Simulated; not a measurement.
The calculation used DFT PBE, scalar-relativistic, plane waves, PAW. Settings: cutoff 420 eV, Γ-centred meshes spaced at most about 0.3 Å⁻¹, and about 0.25 Å⁻¹ or finer for metals (2π included), Gaussian smearing. No spin polarisation.

These are static total energies at zero pressure.

Compare these two cells of HfZrS3, each relaxed at this level.

A. Space group P4mm (No. 99), tetragonal, a = 4.117 Å, c = 6.084 Å. Zr is surrounded by 4 S at 2.56 Å, 1 Hf at 2.95 Å, 1 Hf at 3.13 Å and 4 S at 3.28 Å; Hf is surrounded by 4 S at 2.51 Å, 1 Zr at 2.95 Å, 1 Zr at 3.13 Å and 4 S at 3.33 Å; S on a site of symmetry 2mm is surrounded by 2 Hf at 2.51 Å, 2 Zr at 2.56 Å, 4 S at 2.91 Å and 4 S at 3.67–3.68 Å; S on a site of symmetry 4mm is surrounded by 4 Zr at 3.28 Å, 4 Hf at 3.33 Å and 8 S at 3.67–3.68 Å.

B. Space group R3m (No. 160), trigonal, a = 6.965 Å, c = 9.656 Å. Zr has 6 S at 2.57–2.58 Å and 1 Hf at 2.89 Å; Hf has 3 S at 2.41 Å and 1 Zr at 2.89 Å; S is surrounded by 1 Hf at 2.41 Å and 2 Zr at 2.57–2.58 Å.

Question: Which form is favoured at zero pressure, and by what margin per atom?

Answer: B is lower, by 0.34 eV/atom. A has space group P4mm (No. 99), 20.6 Å³/atom and no gap on its mesh; B has space group R3m (No. 160), 27.0 Å³/atom and no gap. Counting S atoms around Hf and Zr (those within 1.25 times the shortest such distance or 1.15 times the sum of covalent radii), A has Hf 4, Zr 4 and B has Hf 3, Zr 6. The lower one is the more open, so pressure narrows the difference. Both come from invented guesses.

These runs have no spin–orbit coupling, which can matter for Hf. Cells relaxed within their symmetry can be saddle points.
